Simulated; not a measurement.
YAs, one cell by several methods

```
Y As
1.0
     0.00000    3.23533    3.23533
     3.23533    0.00000    3.23533
     3.23533    3.23533    0.00000
Y As
1 1
Direct
  0.00000 0.00000 0.00000
  0.25000 0.25000 0.25000
```

Atom numbers follow the list: Y1, As2.

The structure comes from a relaxation in the same program, started in the zincblende type, and has space group F-43m. Whether it is a known phase or the ground state wasn't checked.

Methods: DFT, PBE, PAW with the program's default frozen-core files, scalar-relativistic; DFT, PBE, all-electron PAW with datasets made for the crystal, scalar-relativistic; DFT, PBE, all-electron LAPW, scalar-relativistic.

For PAW: a Γ-centred 9×9×9 k mesh, Fermi–Dirac smearing of 0.03 eV, cutoff 420 eV, no spin polarisation. The crystal-made all-electron datasets (AE datasets) take a cutoff of 280 eV at this cell. LAPW targets a basis error of 0.5 meV/atom. The runs share mesh, smearing and spin set-up. Plane-wave (PAW) pressures include the program's estimate of the Pulay term.

Stress and pressure are positive in compression.

Levels count from the top of the valence band.

| quantity | PAW | AE datasets | LAPW |
| --- | --- | --- | --- |
| pressure (GPa) | -0.01 | -0.01 | -0.01 |
| band gap (eV) | 1.590 | 1.590 | 1.590 |
| highest filled level at X (eV) | 0.000 | 0.000 | 0.000 |
| lowest empty level at X (eV) | 1.590 | 1.590 | 1.590 |
| highest filled level at Γ (eV) | -0.734 | -0.734 | -0.734 |
| lowest empty level at Γ (eV) | 2.546 | 2.547 | 2.546 |

PAW's pressure differs from the LAPW value by about 0.01 GPa or less.

Timing: 3 timed runs behind this (inputs of 2 atoms) took 31 to 38 s of wall time each, on one thread of Intel Xeon Platinum 8259CL (Skylake/Cascade Lake). Launch command: `dft run input.yaml --threads 1 --pin off --max-ram 2048MiB --backend cpu --events-out ev --progress --plain --runs-dir out`. The hosts were shared, so the times are rough. The program was a development build.
